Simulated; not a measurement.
# Zn₂SeS (R3m) at 2 levels of theory

One geometry, relaxed with PBE; plane waves with PAW potentials, scalar-relativistic. No spin polarisation. Gaps are the least over mesh and band path; pressure is positive in compression.

```cif
data_structure
_symmetry_space_group_name_H-M 'R3m:H'
_symmetry_Int_Tables_number 160
_cell_length_a 3.9489
_cell_length_b 3.9489
_cell_length_c 38.8076
_cell_angle_alpha 90.000
_cell_angle_beta 90.000
_cell_angle_gamma 120.000
_cell_volume 524.08
loop_
_atom_site_label
_atom_site_type_symbol
_atom_site_symmetry_multiplicity
_atom_site_Wyckoff_symbol
_atom_site_fract_x
_atom_site_fract_y
_atom_site_fract_z
_atom_site_occupancy
Zn1 Zn 3 a 0.33333 0.66667 0.08519 1
Zn2 Zn 3 a 0.66667 0.33333 0.33161 1
Zn3 Zn 3 a 0.33333 0.66667 0.25202 1
Zn4 Zn 3 a 0.66667 0.33333 0.16479 1
Se1 Se 3 a 0.66667 0.33333 0.22887 1
Se2 Se 3 a 0.00000 0.00000 0.06222 1
S1 S 3 a 0.33333 0.66667 0.31283 1
S2 S 3 a 0.33333 0.66667 0.14590 1
```

```csv
level,cutoff (eV),k mesh,gap (eV),pressure (GPa)
PBE,420,12×12×12,1.37,0.0
```

Task: What comes out on the same cell with r2SCAN?

Result:
| level | cutoff (eV) | k mesh | gap (eV) | pressure (GPa) |
| --- | --- | --- | --- | --- |
| r2SCAN | 500 | 12×12×12 | 1.92 | -2.2 |

The cell was found from a structure generator's guess, not taken from experiment.

Wall times with 8 atoms in the input, where recorded: PBE cell relaxation, 3.1 min; PBE single point, 7.4 min; r2SCAN single point, 12 min. They ran on 4 threads of Intel Xeon at 2.5 GHz (Skylake/Cascade Lake). Each time covers all that its run computed. The hosts were shared with other jobs. The program was a development build.
